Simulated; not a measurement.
## ZrRu: reading a single point

```
Ru Zr
1.0
     3.12388    0.00000    0.00000
     0.00000    3.12388    0.00000
     0.00000    0.00000    3.12388
Ru Zr
1 1
Direct
  0.50000 0.50000 0.50000
  0.00000 0.00000 0.00000
```

Level: r2SCAN, no spin polarisation; 500 eV; 11×11×11 Γ-centred mesh; fermi-dirac occupations (width 0.1 eV); the program, fixed geometry.

(1) What do density and ELF say about some of the short contacts?

(2) Is the cell too large or too small?

(3) Are the atoms at rest?

(4) Is there a gap?

Origin: a known structure type with other elements, at an estimated volume, so it need not be a known compound. Caveats: atoms or cell far from equilibrium.

## Answers

(1) Ru–Zr at 2.71 Å: least valence density 0.34 e/Å³ and ELF 0.18 there. Ru–Ru at 3.12 Å: least valence density 0.28 e/Å³ and ELF 0.47 there. Zr–Zr at 3.12 Å: least valence density 0.20 e/Å³ and ELF 0.18 there. These are pseudo-fields; inside the PAW spheres they differ from the all-electron ones.

(2) The pressure is 31.6 GPa (compression positive), so with the atoms held at these fractions the cell would first expand.

(3) The forces vanish by the symmetry of the sites.

(4) It is a metal, with about 0.47 states/eV a cell as the mean within 0.25 eV of the Fermi level, mostly Zr d (48 %) and Ru d (34 %).

The run behind this (2 atoms in its input) took 11 s (wall time) on one thread (processor not recorded). The program was a development build.
